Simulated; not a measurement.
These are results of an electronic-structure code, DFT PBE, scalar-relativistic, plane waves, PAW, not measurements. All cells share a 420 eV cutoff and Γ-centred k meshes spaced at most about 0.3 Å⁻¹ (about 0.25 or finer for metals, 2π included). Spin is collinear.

All energies are static (0 K, no zero-point motion).

Two forms of Ni2Pt3 were relaxed alike.

A. (parallel moments up to 0.8 μB)

```
CELL_PARAMETERS angstrom
2.71877 0.00000 0.00000
-1.35939 2.35453 0.00000
0.00000 0.00000 22.03953
ATOMIC_POSITIONS crystal
Ni 0.00000 0.00000 0.00000
Ni 0.00000 0.00000 0.41442
Ni 0.00000 0.00000 0.58558
Ni 0.33333 0.66667 0.50000
Pt 0.00000 0.00000 0.20727
Pt 0.00000 0.00000 0.79273
Pt 0.33333 0.66667 0.09614
Pt 0.33333 0.66667 0.31839
Pt 0.33333 0.66667 0.68161
Pt 0.33333 0.66667 0.90386
```

B. (parallel moments up to 0.8 μB)

```
CELL_PARAMETERS angstrom
1.36214 0.78643 10.92499
-1.36214 0.78643 10.92499
0.00000 -1.57287 10.92499
ATOMIC_POSITIONS crystal
Ni 0.19530 0.19530 0.19530
Ni 0.80470 0.80470 0.80470
Pt 0.00000 0.00000 0.00000
Pt 0.40703 0.40703 0.40703
Pt 0.59297 0.59297 0.59297
```

Question: Which is lower in energy, and by how much?

Answer: B is lower, by 41 meV/atom. A has Ni and Pt ordered on hcp sites, space group P-6m2 (No. 187), 14.1 Å³/atom and no gap on its mesh; B has Ni and Pt ordered on fcc sites, space group R-3m (No. 166), 14.0 Å³/atom and no gap. Counting all near atoms (those within 1.25 times the shortest distance at each site; a plus sign parts nearer from farther groups; a slash parts the counts of unlike sites), A has Ni 12/6+6, Pt 12 and B has Ni 12, Pt 12. In A, around Ni on a site of symmetry -6m2 lie 6 Pt at 2.64 Å and 6 Ni at 2.72 Å; Ni on a site of symmetry 3m has 3 Ni at 2.45 Å, 3 Pt at 2.63 Å and 6 Ni at 2.72 Å; Pt on its first site is surrounded by 6 Pt at 2.72 Å and 6 Pt at 2.91 Å; 3 more sites not described. In B, around Ni lie 3 Ni at 2.45 Å, 3 Pt at 2.63 Å and 6 Ni at 2.72 Å; Pt on a site of symmetry -3m has 12 Pt at 2.72–2.88 Å; Pt on a site of symmetry 3m has 3 Ni at 2.63 Å and 9 Pt at 2.72–2.88 Å. Both come from invented guesses.

These runs have no spin–orbit coupling, which can matter for Pt. The magnetic state reached may not be the lowest. Cells relaxed within their symmetry can be saddle points. Some candidate types were left out of the draw beforehand, so a known form may be missing.
